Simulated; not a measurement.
# Gd2SeO2 (Ce2O2S type): exact exchange against the cheap answer

The task here is to estimate one member of a computed series from the others.

Computed with an electronic-structure code (DFT at several levels, plane waves, PAW, unless a step's input says otherwise).

2 further runs of the same task are left out: 2 set aside as unsound or not needed. Runs told in other sessions of the task aren't counted.

## The starting structure

Symmetry: P-3m1, No. 164, trigonal system. Conventional cell: a = 3.875 Å, b = 3.875 Å, c = 6.847 Å, α = 90.00°, β = 90.00°, γ = 120.00°. Gd (site symmetry 3m) is surrounded by 4 O at 2.31 Å and 3 Se at 2.98 Å. O (site symmetry 3m) has 4 Gd at 2.31 Å in its first shell of neighbours. Around Se (site symmetry -3m) lie 6 Gd at 2.98 Å.

As a file:

```cif
data_structure
_symmetry_space_group_name_H-M 'P 1'
_symmetry_Int_Tables_number 1
_cell_length_a 3.8751
_cell_length_b 3.8751
_cell_length_c 6.8466
_cell_angle_alpha 90.000
_cell_angle_beta 90.000
_cell_angle_gamma 120.000
_cell_volume 89.04
loop_
_atom_site_label
_atom_site_type_symbol
_atom_site_fract_x
_atom_site_fract_y
_atom_site_fract_z
_atom_site_occupancy
Gd1 Gd 0.33333 0.66667 0.28823 1
Gd2 Gd 0.66667 0.33333 0.71177 1
O1 O 0.33333 0.66667 0.62634 1
O2 O 0.66667 0.33333 0.37366 1
Se1 Se 0.00000 0.00000 0.00000 1
```

At PBE+U (U_eff = 6 eV on Gd 4f), an earlier run found 3.64 GPa for this cell of 17.807 Å³/atom (8×8×4 mesh), mesh gap 2.36 eV, spin moments in the atoms' spheres Gd 6.86, -6.86 μB. The cell is compressed at this level. The large moments point both ways and cancel.

The cell stays fixed from here on.

Levels to run, all on a 4×4×2 mesh: PBE with U = 6 eV on Gd 4f; PBE; HSE06 form (fraction 0.3); PBE0 form (fraction 0.1); revPBE0. Hardware: 8 threads of Arm Neoverse V1, shared host.

Set-up of the first run:

File input.yaml:

```yaml
crystal:
  lattice:
    - [3.8750926671, 0.0, 0.0]
    - [-1.9375463336, 3.3559286917, 0.0]
    - [0.0, 0.0, 6.8466117625]
  atoms:
    - { symbol: Gd, position: [0.3333333333, 0.6666666667, 0.2882333781], spin: 7.55 }
    - { symbol: Gd, position: [0.6666666667, 0.3333333333, 0.71176662], spin: -7.55 }
    - { symbol: O, position: [0.3333333333, 0.6666666667, 0.6263437697] }
    - { symbol: O, position: [0.6666666667, 0.3333333333, 0.3736562259] }
    - { symbol: Se, position: [0.0, 0.0, 6.2e-09] }
basis:
  ecutwfc: 420
  ecutrho_ratio: 4
kpoints:
  mp_grid: { grid: [4, 4, 2] }
hamiltonian:
  xc: pbe
  hubbard: { sites: [{ species: Gd, l: f, u_eff: 6.0 }] }
scf:
  occupations: { method: gaussian, width: 0.05 }
  lower_state_search: "off"
output:
  forces: true
  stress: true
  eigenvalues: true
  populations: true
  hubbard: { sites: [{ species: Gd, l: f }] }
  write_density: true
  write_potential: true
  elf: true
  volumetric_format: npy
magnetization:
  spin_polarized: true
checkpoint:
  read: start.run
  write: ck
  compress: false
  write_wavefunctions: false
  write_every: 100000
```

The run starts from a saved state of the same cell, the folder start.run.

Run with:

```console
> dft run input.yaml --threads 8 --pin off --max-ram 12288MiB --backend cpu --events-out ev --progress --plain --runs-dir out
```

Among the steps run: PBE with U = 6 eV on Gd 4f; PBE; HSE06 form (fraction 0.3); PBE0 form (fraction 0.1); revPBE0.

One table of the session follows, with a row left open; its other results are not shown here.

It belongs to the step «The sweep». 

```
                     level  gap on the mesh (eV)  pressure (GPa)  largest spin moment (μB)
PBE with U = 6 eV on Gd 4f                  2.45             3.7                      6.86
                       PBE                     ?               ?                         ?
 HSE06 form (fraction 0.3)                  3.57             1.0                      6.89
  PBE0 form (fraction 0.1)                  2.91             2.1                      6.84
                   revPBE0                  4.16             3.1                      6.88
```

Q: Estimate the row for PBE from the others.

The run gave: gap on the mesh (eV): 1.84; pressure (GPa): 2.6; largest spin moment (μB): 6.79. In the column «gap on the mesh (eV)» it is the lowest.

Caveats from the session: Gaps are over this coarse mesh alone, and total energies of different levels can't be compared. The program warned that the SCF threshold is loose for the stress of this hybrid run. Warnings in the runs' records: stability check not made, stress scf threshold loose, stress exchange threshold loose.

Cost: 6 timed runs behind this (inputs of 5 atoms) took 1.8 to 41 s of wall time each (median 22 s), on 8 threads of Arm Neoverse V1. For example: PBE+U single point, 1.8 s; PBE single point, 2.3 s; revPBE0 single point, 24 s; PBE+U fixed-volume relaxation, 41 s. The times give a sense of scale, and aren't a controlled comparison. The machines were shared, so the times are rough. The program was a development build.
